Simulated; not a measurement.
**NaGdS2 in the NaFeO2-type structure**

The computed numbers are results of PBE+U (U_eff = 2 eV on Gd 4f), scalar-relativistic (collinear spin) in a plane-wave PAW code at 420 eV, 8×8×8 k-mesh, Gaussian smearing of 0.05 eV. The datasets are the program's generated set soft_2.

```
CELL_PARAMETERS angstrom
2.01877 1.16554 6.69073
-2.01877 1.16554 6.69073
0.00000 -2.33108 6.69073
ATOMIC_POSITIONS crystal
Na 0.50000 0.50000 0.50000
Gd 0.00000 0.00000 0.00000
S 0.25708 0.25708 0.25708
S 0.74292 0.74292 0.74292
```

The start was a prototype's sites filled with these elements; the Crystallography Open Database holds the compound in this structure.

Magnetic state: ferromagnetic, site spin moments Gd 6.94 μB.

The pressure at this geometry is -0.2 GPa.

Q: Which orbitals make up the states within about 0.6 eV of each band edge?

A: Valence edge: S 3p 93 %. Conduction edge: Gd 4f 92 %. Shares are among the projected shells; the gap is 2.01 eV.

Density of states (tetrahedra, averaged over 0.5 eV; states/eV per cell of 4 atoms; energy in eV from the Fermi level):

```
E (eV)   DOS
 -5.60  14.0
 -5.10   0.0
 -4.60   0.0
 -4.10   1.1
 -3.60   3.4
 -3.10   4.0
 -2.60   6.2
 -2.10   4.7
 -1.60   4.1
 -1.10   0.4
 -0.60   0.0
 -0.10   0.0
  0.40   0.0
  0.90   0.0
  1.40  11.1
  1.90   4.8
  2.40   1.7
  2.90   2.0
  3.40   2.6
```

Formal charges Na⁺, Gd³⁺, S²⁻ leave Gd³⁺ with an open 4f⁷ shell. A part-filled shell gives a gap only if something splits it: here on each such atom exchange fills one spin channel and leaves the other empty, so the half-filled shell acts almost as a closed one, and the gap is 2.01 eV.

The lowest excitation takes an electron from S to Gd, the pattern of a charge-transfer insulator.

Hund's first rule gives Gd³⁺ with 7 f electrons 7 unpaired spins, a spin moment of 7 μB; the run has 6.94 μB on Gd (atomic spheres) and 7.09 f electrons on orthogonalised orbitals. The moment is close to the ion's, so in this run the shell is localised and nearly fully polarised.

No spin–orbit coupling, a notable omission for heavy elements. Site moments are of spin, integrated over atomic spheres.

Of two timed runs behind this (inputs of 4 atoms), the shorter took 21 s of wall time and the longer 71 s, on 2 threads (processor not recorded). Among them: PBE+U single point, 21 s. The program was a development build.
